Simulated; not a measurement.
Two states of FeCo2Sb2Se2

```xyz
7
Lattice="5.2020 0.0636 0.0198 0.0764 6.2481 -0.0469 0.0146 -0.0289 3.8383" Properties=species:S:1:pos:R:3 pbc="T T T"
Co    1.3520    6.0201    0.0188
Co    3.7473    3.1138    2.0927
Sb    0.1395    2.3177    0.2985
Sb    4.9675    5.5150    1.6028
Se    2.0871    3.7928    0.0866
Se    2.6795    0.6100    2.0095
Fe    3.3820    1.7284    3.8363
```

Level: PBE, with U_eff = 2.93 eV on Co d, U_eff = 4.16 eV on Fe d (all-electron-ortho-atomic projectors); 420 eV; 4×3×5 (shifted by 0.5, 0, 0.5 steps) mesh; fermi-dirac occupations (width 0.085 eV); the program, fixed geometry. The cell carries a charge of +1 e on a uniform background.

State A: Co1 up, Co2 up, Fe7 up (collinear spin). State B: Co1 up, Co2 down, Fe7 down (collinear spin).

Task: Which state is lower, and how do they differ?

Result: State A is lower by 18.1 meV an atom at zero smearing; in free energy at this smearing B lies +15.8 meV an atom from A.

```
state  free energy (meV/atom)  largest moment in a small sphere (μB)  net moment (μB/cell)  gap on mesh (eV)  pressure (GPa)  largest force (eV/Å)
    A                     0.0                                   2.66                  5.74             metal             n/a                  6.96
    B                    15.8                                   2.60                  3.64             metal             n/a                  7.12
```

Origin: a cell with a point defect, so it need not be a known compound. Caveats: the k mesh is coarse if the cell is a metal; atoms or cell far from equilibrium; charged cell with a uniform background.

Timing: of two timed runs behind this (inputs of 7 atoms), the shorter took 2.5 min of wall time and the longer 2.6 min, on one thread (processor not recorded). The program was a development build.
